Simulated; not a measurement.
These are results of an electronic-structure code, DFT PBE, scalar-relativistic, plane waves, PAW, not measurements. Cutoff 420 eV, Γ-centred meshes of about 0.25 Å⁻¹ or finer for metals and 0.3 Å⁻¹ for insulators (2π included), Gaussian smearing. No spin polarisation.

All energies are static (0 K, no zero-point motion).

Two forms of Al2GaP3 were relaxed alike.

A.

```yaml
crystal:
  lattice:
    - [-1.94794, 1.94794, 8.25606]
    - [1.94794, -1.94794, 8.25606]
    - [1.94794, 1.94794, -8.25606]
  atoms:
    - { symbol: Al, position: [0.33333, 0.33333, 0.00000] }
    - { symbol: Al, position: [0.66667, 0.66667, 0.00000] }
    - { symbol: Ga, position: [0.00000, 0.00000, 0.00000] }
    - { symbol: P, position: [0.91631, 0.41631, 0.50000] }
    - { symbol: P, position: [0.58369, 0.08369, 0.50000] }
    - { symbol: P, position: [0.25000, 0.75000, 0.50000] }
```

B.

```yaml
crystal:
  lattice:
    - [3.89485, 0.00000, 0.00000]
    - [-1.94743, 3.37304, 0.00000]
    - [0.00000, 0.00000, 9.53774]
  atoms:
    - { symbol: Al, position: [0.33333, 0.66667, 0.33315] }
    - { symbol: Al, position: [0.66667, 0.33333, 0.66654] }
    - { symbol: Ga, position: [0.00000, 0.00000, 0.00014] }
    - { symbol: P, position: [0.00000, 0.00000, 0.25054] }
    - { symbol: P, position: [0.66667, 0.33333, 0.91618] }
    - { symbol: P, position: [0.33333, 0.66667, 0.58345] }
```

**Question.** Which placement of the atoms is lower in energy, and by how much?

**Answer.** They are level within the accuracy (under 1 meV/atom apart). The two share one framework of sites and differ in which element sits where. A has Al and Ga ordered on zinc blende sites, space group I-4m2 (No. 119), 20.9 Å³/atom and a gap of 1.64 eV on its mesh; B has Al and Ga ordered on zinc blende sites, space group P3m1 (No. 156), 20.9 Å³/atom and a gap of 1.61 eV. Counting P atoms around Al and Ga (those within 1.25 times the shortest such distance or 1.15 times the sum of covalent radii), A and B both have Al 4, Ga 4. In A, Al is surrounded by 4 P at 2.38 Å; Ga is surrounded by 4 P at 2.39 Å; P on a site of symmetry 2mm has 2 Al at 2.38 Å and 2 Ga at 2.39 Å; 1 more site not described. In B, around Al on its first site lie 4 P at 2.38–2.39 Å; Ga is surrounded by 4 P at 2.39 Å; around P on its first site lie 3 Al at 2.38 Å and 1 Ga at 2.39 Å; 3 more sites not described. Both come from trial cells of a structure search.

Kohn–Sham gaps at this level usually fall short of measured ones. With atoms moved at random, B came back. A had no clear such test and can be a saddle point.

Of two of the runs behind this (PBE cell relaxation; inputs of 6 atoms), the shorter took 33 s of wall time and the longer 53 s, on one thread of AMD EPYC 9R45 (Zen 5). Launch command: `dft run input.yaml --threads 1 --pin off --max-ram 2560MiB --backend cpu --events-out ev --progress --plain --runs-dir out`. The hosts were shared, and the program was a development build.
